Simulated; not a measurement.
## Settings compared: BeCO3

Launch command:

```bash
dft run input.yaml --threads 1 --pin off --max-ram 2560MiB --backend cpu --events-out ev --progress --plain --runs-dir out
```

The input file (plane waves):

```yaml
crystal:
  lattice:
    - [4.596986, 0.0, 0.0]
    - [-2.298493, 3.981109, 0.0]
    - [0.0, -2.65407, 4.945882]
  atoms:
    - { symbol: Be, position: [0.0, 0.0, 0.0] }
    - { symbol: Be, position: [0.5, 0.0, 0.5] }
    - { symbol: C, position: [0.25, 0.5, 0.75] }
    - { symbol: C, position: [0.75, 0.5, 0.25] }
    - { symbol: O, position: [0.5181, 0.5, 0.75] }
    - { symbol: O, position: [0.25, 0.7681, 0.75] }
    - { symbol: O, position: [0.9819, 0.2319, 0.75] }
    - { symbol: O, position: [0.4819, 0.5, 0.25] }
    - { symbol: O, position: [0.75, 0.2319, 0.25] }
    - { symbol: O, position: [0.0181, 0.7681, 0.25] }
  symmetry: { tolerance: 0.0003 }
kpoints:
  mp_grid: { grid: [5, 5, 5], shift: [0, 0, 0] }
magnetization:
  spin_polarized: false
scf:
  occupations: { method: fermi_dirac }
hamiltonian:
  pseudopotentials: { kind: paw }
  xc: r2scan
basis:
  ecutwfc: 500
output:
  forces: true
  stress: true
  eigenvalues: true
```

Origin of the cell: a known structure type with other elements, at an estimated volume, so it need not be a known compound.

The smearing width isn't typed, so it takes its default of 0.1 eV.

Output of this run (shortened):

```
Warning: crystal.lattice misses the space group found at crystal.symmetry.tolerance 3.0e-4 in a digit that the deck types, which is why this is a warning: making the lattice exact moves one o […]
Pseudopotentials: kind: paw
Pseudopotential: Be, paw, valence charge 2, recommended cutoff 500 eV (meta_gga), Be.paw
Pseudopotential: C, paw, valence charge 4, recommended cutoff 500 eV (meta_gga), C.paw
Pseudopotential: O, paw, valence charge 6, recommended cutoff 500 eV (meta_gga), O.paw
Functional definition: r2SCAN
  exchange = r2scan_x(k0 = k0, k1 = k1, a1 = a1)
  correlation = r2scan_c
Crystal: 10 atoms, lattice volume = 90.515 Å³
Basis set: ecut = 500 eV, 2317 PW (Γ), exchange–correlation on 144×144×180 points (64 copies of the dense FFT grid, shifted against one another)
Bands: 34, of which v1, the nominal top of the filled ones, is band 24 counted from 1 (23 counted from 0)
[… 12 lines left out …]
Initial density: superposition of atomic densities (neutral atoms: chi_scale 0, normalization atom), corrected by the library's trained network
Functional: x = r2scan, c = r2scan; τ floored in thin density (d = 2e-4 eV/Å³)
SCF iter   1: F=—  HF=-4100.797344 eV  Δρ=1.19e-2  dr2=1.12e-1  dr2_τ=1.31e0  defer=4
SCF iter   2: F=—  HF=-4101.047763 eV  Δρ=6.02e-3  dr2=2.03e-2  dr2_τ=3.11e-3  defer=62
SCF iter   3: F=—  HF=-4101.044220 eV  Δρ=1.81e-3  dr2=3.02e-3  dr2_τ=1.89e-4  defer=43
SCF iter   4: F=—  HF=-4101.043497 eV  Δρ=3.46e-4  dr2=6.37e-5  dr2_τ=2.06e-5  defer=43
SCF iter   5: F=—  HF=-4101.043506 eV  Δρ=1.07e-4  dr2=6.52e-6  dr2_τ=1.29e-6  defer=43
SCF iter   6: F=-4101.043508 eV  HF=-4101.043508 eV  Δρ=1.34e-5  dr2=9.38e-8  dr2_τ=1.71e-8
SCF 1 converged in 6 iterations: F = -4101.043508 eV  dr2 = 9.38e-8
SCF converged after 6 iterations
Free energy (F): -4101.043508 eV
Harris-Foulkes:  -4101.043508 eV  (|F-HF|=2.58e-8)
Internal energy: -4101.043508 eV  (E = F + TS)
E sigma→0 (E₀):  -4101.043508 eV
Fermi energy:    6.629524 eV
--- Per-component energies (eV) ---
  E_band       = -224.768966
  E_kinetic    = 1279.246468
  E_local      = -2858.943206  (includes V_loc(G=0)·N_el)
  E_nonlocal   = 347.800836
  E_hartree    = 1000.260287
  E_xc         = -565.075604
  E_vxc        = -802.049136  (∫ρ·V_xc dr)
  E_paw        = -1287.330281  (= ΣΔE_a)
  E_vpaw       = -243.037556  (= ΣTr[D̂ρ^β])
  E_aug_tail   = 0.006385  (compensation charges beyond the density's cutoff)
  E_vtau       = 51.684525  (kinetic-family band-sum trace: ∫τ·v_τ [+ j·A + Jᵃ·Aᵃ] dr)
  E_ewald      = -2016.743145
  E_core_change = -0.265247  (= ΣΔE_core)
  E_smearing   = -0.000000  (= −TS)
  Σ components = -4101.043508   (vs F -4101.043508, Δ=0.00e0)
--- Forces (eV/Å), atoms counted from 1 ---
  atom   1  Be     0.000000     0.000000     0.000000
  atom   2  Be     0.000000    -0.000000     0.000000
[… 3 lines left out …]
  atom   6  O     -2.719018     4.709477    -0.000001
  atom   7  O     -2.719018    -4.709477     0.000001
  atom   8  O     -5.438035    -0.000000     0.000000
  atom   9  O      2.719018    -4.709477     0.000001
  atom  10  O      2.719018     4.709477    -0.000001
  max |Σ_I F_I| component: 8.88e-16 eV/Å
--- Stress (GPa, compression-positive) ---
        7.420159      -0.000000       0.000000
       -0.000000       7.420159      -0.000008
        0.000000      -0.000008     -21.320005
  P = ⅓ Tr σ = -2.1599 GPa (-21.599 kbar)
```

The same input was run again with these changes:

1. `scf.occupations.method` fermi_dirac → tetrahedron_uncorrected
2. `basis.ecutrho_ratio` default → 4; `total_charge` default → -1
3. `basis.xc_grid` default → 3; `kpoints.mp_grid.shift` [0, 0, 0] → [0.5, 0.5, 0.5]; `scf.lower_state_search` default → standard
4. `scf.n_extra_bands` default → 0; `scf.occupations` { method: fermi_dirac } → { method: fermi_dirac, width: 0.3 }; `scf.max_iter` default → 100

```tsv
run	end	SCF iterations	P (GPa)	max force component (eV/Å)	moment (μB)	ΔE(σ→0) (meV/atom)
base	converged	6	-2.16	5.438	–	0
1	converged	7	-2.16	5.438	–	0.00
2	converged	8	–	6.200	–	–
3	converged	7	-2.16	5.438	–	-0.01
4	input refused	0	–	–	–	–
```

Energies are compared only where functional, datasets, charge and starting cell are the same.

Caveats of the base run: the given cell is far from equilibrium, with atoms too close or a volume far off.

Run 2: charged cell with a uniform background, whose pressure depends on convention; no moments, though an odd count or open d shells may carry them; the k mesh is coarse if the cell is a metal.
Run 3: the k mesh keeps only part of the crystal's symmetry.

The base run took 11 s on 1 thread of Arm Neoverse V1, with other jobs on the host, peak memory 0.6 GiB, from the program's own first density.
